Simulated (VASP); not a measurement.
Runs of VASP 6.6.1 on W4C3. The cell holds a slab with vacuum, 7 atoms: a = 2.923 Å, b = 2.923 Å, c = 30.649 Å, α = 90.00°, β = 90.00°, γ = 120.00°. The cell was built by a generator and needn't be a form met in nature.

```tsv
task	level	cell	k mesh	dipole correction	atoms held fixed (from 0)	gap on the mesh (eV)	largest force (eV/Å)	work function (eV)
work function	PBE	P3m1, 32.39 Å³/atom	13 × 13 × 1	no	-	none	0.02	-
work function	PBE+D3(BJ)	P3m1, 32.39 Å³/atom	13 × 13 × 1	yes	-	none	0.18	4.89
relaxation of the atoms	PBE	atoms relaxed	13 × 13 × 1	yes	[0]	none	-	-
work function	PBE	P3m1, 32.39 Å³/atom	20 × 20 × 1	yes	-	none	0.02	(a)
work function	PBE	P3m1, 32.39 Å³/atom	13 × 13 × 1	yes	-	none	0.02	4.89
```

Alike in all rows: potentials or basis VASP PAW PBE potentials, release 64 (W_sv, C); no spin polarisation; cutoff (eV) 520; smearing methfessel-paxton 0.1 eV.

Question: Estimate the missing entries.

Answer: (a) 4.94.

A k mesh can miss the band edges, and the runs leave out spin-orbit coupling on W.

A gap of «none» marks a metal or a gap under the smearing width.

Cost: 5 timed runs behind this needed 2.4 to 13 min of wall time each (median 2.8 min), on 2 MPI ranks of Intel Xeon 6975P-C (Granite Rapids). Among them: PBE relaxation, 13 min. Launch command: `mpirun -np 2 vasp_std > vasp.out`. The hosts were shared with other jobs.
